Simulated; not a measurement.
All numbers below come from DFT PBE, scalar-relativistic, plane waves, PAW. All cells share a 420 eV cutoff and Γ-centred k meshes spaced at most about 0.3 Å⁻¹ (about 0.25 or finer for metals, 2π included). No spin polarisation.

These are static total energies at zero pressure.

**Question.** Order these relaxed structures of RbP3 by energy, lowest first, with the energy over the lowest of them.
A.

```xyz
8
Lattice="5.6204 0.0000 0.0000 -2.8102 4.8674 0.0000 0.0000 0.0000 9.6091" Properties=species:S:1:pos:R:3 pbc="T T T"
Rb    0.0000    3.2450    2.4023
Rb    2.8102    1.6225    7.2068
P     0.0000    0.0000    2.4023
P     0.0000    0.0000    7.2068
P     0.0000    3.2450    6.2110
P     2.8102    1.6225    1.4065
P     0.0000    3.2450    8.2026
P     2.8102    1.6225    3.3981
```

B.

```xyz
4
Lattice="4.3619 0.0000 0.0000 0.0000 4.3619 0.0000 0.0000 0.0000 4.3619" Properties=species:S:1:pos:R:3 pbc="T T T"
Rb    0.0000    0.0000    0.0000
P     0.0000    2.1810    2.1810
P     2.1810    0.0000    2.1810
P     2.1810    2.1810    0.0000
```

**Answer.** A (0 meV/atom), B (48 meV/atom). Forms: A anti-Na3As type, P6_3/mmc; B Cu3Au (L1_2) type, Pm-3m. Counting P atoms around Rb (those within 1.25 times the shortest such distance or 1.15 times the sum of covalent radii; a plus sign parts nearer from farther groups): A has Rb 9+2; B has Rb 12. A holds P–P pairs (shortest 1.99 Å); in B the shortest P–P distance is 3.08 Å. Both come from invented guesses. The lowest form computed isn't among them: it has space group R-3m (No. 166), 38.1 Å³/atom and lies 0.90 eV/atom below the best shown. Even the lowest of the cells shown lies +0.80 eV/atom against the elements.

Cells relaxed within their symmetry can be saddle points. Some structure types and database cells were kept out of the candidates from the start, so a known form may be missing.
